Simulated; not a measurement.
input.yaml

```yaml
crystal:
  lattice:
    - [3.4841536656, 0.0, 0.0]
    - [-1.7420768328, 3.0173655851, 0.0]
    - [0.0, 0.0, 5.5867162251]
  atoms:
    - { symbol: Gd, position: [0.3333333333, 0.6666666667, 0.25], spin: 7.221 }
    - { symbol: Gd, position: [0.6666666667, 0.3333333333, 0.75], spin: 7.221 }
hamiltonian:
  xc: lda
  pseudopotentials:
    kind: paw
    paw:
      Gd: "pseudopotentials/Gd.paw"
basis:
  ecutwfc: 420
  fft_grid_basis: typed
kpoints:
  mp_grid: { grid: [14, 14, 8], shift: [0, 0, 0] }
magnetization:
  spin_polarized: true
scf:
  occupations: { method: fermi_dirac, width: 0.05 }
```

Terminal output

```
Warning: the record states the generating functional pbe (its physics header spells it `PBE`), which answers neither for hamiltonian.xc's functional nor for the lda family's — results may be inconsistent (PPs are generated against a specific XC)
Engine: dft, x86_64-unknown-linux-gnu
Pseudopotentials: kind: paw
Pseudopotential: Gd, paw, valence charge 18, recommended cutoff 420 eV (normal) 
Functional definition: SPW92
  exchange = slater_x
  correlation = pw_c
Crystal: 2 atoms, lattice volume = 58.733 Å³
Basis set: ecut = 420 eV, 1117 PW (Γ)
Bands: 31, of which v1, the nominal top of the filled ones, is band 18 counted from 1 (17 counted from 0)
Symmetry: 24 space group operations
Space group: P63/mmc (ITA 194), of the structure as read, at distance tolerance 3.9e-5 Å
Magnetic group: BNS 194.263 (UNI 1493), of the structure as read, at distance tolerance 3.9e-5 Å
k-points: 120 of 1568
Non-local potential: Gd, projectors of the file, l = 0: 3, l = 1: 2, l = 2: 2, l = 3: 3
PAW form: soft (Blöchl's): semilocal exchange-correlation on the pseudo side does not see the compensation charge
PAW frozen core: Gd, regenerated for the run's functional, and the local potential with it (the file was generated under x = pbe(κ = 0.804, μ = 0.2195149727645171), c = pbe(β = 0.06672455060314922))
PAW one-centre angular grid: Gd, 590 points (default); XC on 64 Gauss nodes
Initial density: superposition of atomic densities (chi_scale 0.1, normalization cell)
Starting moments: Σ|m| = 14.442 μB on 2 of 2 sites
Initial wavefunctions: pseudopotential atomic-orbital guess
Functional: x = slater, c = lda
iter 1 solved again at ethr=1.17e-3 eV; its pass at ethr=3.10e-3 eV (dr2=4.21e-1 eV) is discarded
SCF iter   1: F=—  HF=-18253.272852 eV  |F-HF|=—  |Δ(HF+E_count)|=         —  Δρ=2.93e-2 (↑6.37e-3 ↓2.93e-2)  dr2=4.15e-1  dr2_m=1.47e-1  M=14.403 μB ∫|m|=14.403 μB  β_m=0.30  ethr=1.17e-3  ⟨swp⟩=1.0  Hψ=35944  notcnv=0
Mixer restart at iter 1: flushing history
spin=Collinear: Kerker preconditioning applied to the charge; magnetization (m = ρ↑ − ρ↓) channel mixes plain (no charge-response kernel on spin).
SCF iter   2: F=—  HF=-18253.385603 eV  |F-HF|=—  |Δ(HF+E_count)|=   1.13e-1  Δρ=2.45e-2 (↑5.85e-3 ↓2.45e-2)  dr2=2.87e-1  dr2_m=1.08e-1  M=14.440 μB ∫|m|=14.440 μB  β_m=0.41  ethr=1.15e-3  ⟨swp⟩=1.9  Hψ=9004  notcnv=0
SCF iter   3: F=—  HF=-18253.603654 eV  |F-HF|=—  |Δ(HF+E_count)|=   2.18e-1  Δρ=1.12e-2 (↑2.26e-3 ↓1.12e-2)  dr2=7.57e-2  dr2_m=1.94e-2  M=14.611 μB ∫|m|=14.611 μB  β_m=0.56  ethr=7.98e-4  ⟨swp⟩=3.0  Hψ=16157  notcnv=0  defer=36
SCF iter   4: F=—  HF=-18253.661991 eV  |F-HF|=—  |Δ(HF+E_count)|=   5.83e-2  Δρ=2.78e-3 (↑1.64e-3 ↓2.78e-3)  dr2=2.91e-3  dr2_m=1.46e-3  M=14.737 μB ∫|m|=14.737 μB  β_m=0.77  ethr=2.10e-4  ⟨swp⟩=3.0  Hψ=18231  notcnv=0  defer=30
SCF iter   5: F=—  HF=-18253.666306 eV  |F-HF|=—  |Δ(HF+E_count)|=   4.32e-3  Δρ=7.27e-4 (↑4.83e-4 ↓7.27e-4)  dr2=4.60e-4  dr2_m=1.30e-4  M=14.797 μB ∫|m|=14.797 μB  β_m=0.88  ethr=8.08e-6  ⟨swp⟩=2.0  Hψ=14362  notcnv=0  defer=26
SCF iter   6: F=—  HF=-18253.666670 eV  |F-HF|=—  |Δ(HF+E_count)|=   3.64e-4  Δρ=1.91e-4 (↑1.91e-4 ↓1.87e-4)  dr2=1.03e-5  dr2_m=1.68e-5  M=14.826 μB ∫|m|=14.826 μB  β_m=0.94  ethr=1.28e-6  ⟨swp⟩=2.0  Hψ=13610  notcnv=0  defer=26
SCF iter   7: F=—  HF=-18253.666753 eV  |F-HF|=—  |Δ(HF+E_count)|=   8.35e-5  Δρ=7.93e-5 (↑7.93e-5 ↓6.42e-5)  dr2=1.14e-6  dr2_m=2.34e-6  M=14.841 μB ∫|m|=14.841 μB  β_m=0.97  ethr=2.85e-8  ⟨swp⟩=2.4  Hψ=12317  notcnv=0  defer=26
SCF iter   8: F=—  HF=-18253.666764 eV  |F-HF|=—  |Δ(HF+E_count)|=   1.03e-5  Δρ=2.95e-5 (↑2.32e-5 ↓2.95e-5)  dr2=1.20e-7  dr2_m=3.56e-7  M=14.847 μB ∫|m|=14.847 μB  β_m=0.97  ethr=3.17e-9  ⟨swp⟩=2.1  Hψ=12166  notcnv=0  defer=26
SCF iter   9: F=—  HF=-18253.666765 eV  |F-HF|=—  |Δ(HF+E_count)|=   1.01e-6  Δρ=5.66e-6 (↑4.78e-6 ↓5.66e-6)  dr2=5.51e-8  dr2_m=4.35e-9  M=14.849 μB ∫|m|=14.849 μB  β_m=0.98  ethr=3.35e-10  ⟨swp⟩=2.4  Hψ=12403  notcnv=0  defer=26
SCF iter  10: F=-18253.666765 eV  HF=-18253.666765 eV  |F-HF|=1.36e-8  |Δ(HF+E_count)|=   1.57e-8  Δρ=6.30e-6 (↑1.36e-6 ↓6.30e-6)  dr2=1.50e-8  dr2_m=6.71e-9  M=14.849 μB ∫|m|=14.849 μB  ethr=1.53e-10  ⟨swp⟩=1.1  Hψ=20084  notcnv=0
SCF 1 converged in 10 iterations: F = -18253.666765 eV  dr2 = 1.50e-8
SCF converged after 10 iterations
Magnetization: 14.8493 μB (25.4247 up, 10.5753 down)
Absolute magnetization: 14.8493 μB (∫|ρ↑−ρ↓|, with the PAW one-centre terms)
Spin contamination: 0.0151 ħ² per cell (⟨S²⟩ above its minimum at these occupations)
Per-site moments (μB) at R_I (Å): [(7.213619188310409, 1.4199405120865443), (7.213619188310408, 1.4199405120865443)]
Free energy (F): -18253.666765 eV
Harris-Foulkes:  -18253.666765 eV  (|F-HF|=1.36e-8)
Internal energy: -18253.631893 eV  (E = F + TS)
E sigma→0 (E₀):  -18253.649329 eV
Entropy (-TS):   -0.034871 eV (-17.436 meV/atom)
Fermi energy:    13.677168 eV
--- Per-component energies (eV) ---
  E_band       = -2.468418
  E_kinetic    = 808.976037
  E_local      = -3992.834777  (includes V_loc(G=0)·N_el)
  E_nonlocal   = 595.548991
  E_hartree    = 1655.759228
  E_xc         = -462.726580
  E_vxc        = -505.145773  (∫ρ·V_xc dr)
  E_paw        = -12493.625129  (= ΣΔE_a)
  E_vpaw       = -220.540993  (= ΣTr[D̂ρ^β])
  E_aug_tail   = 0.000000  (compensation charges beyond the density's cutoff)
  E_ewald      = -4367.287730
  E_core_change = 2.558066  (= ΣΔE_core)
  E_smearing   = -0.034871  (= −TS)
  E_closure    = 0.000000  (closes the sum)
  Σ components = -18253.666765   (vs F -18253.666765, Δ=0.00e0)
```

Open f shells have many self-consistent states, so the state found may not be the lowest.

Run time: the run behind this (2 atoms in its input) took 5.8 s of wall time on 4 threads (processor not recorded). The program was a development build.
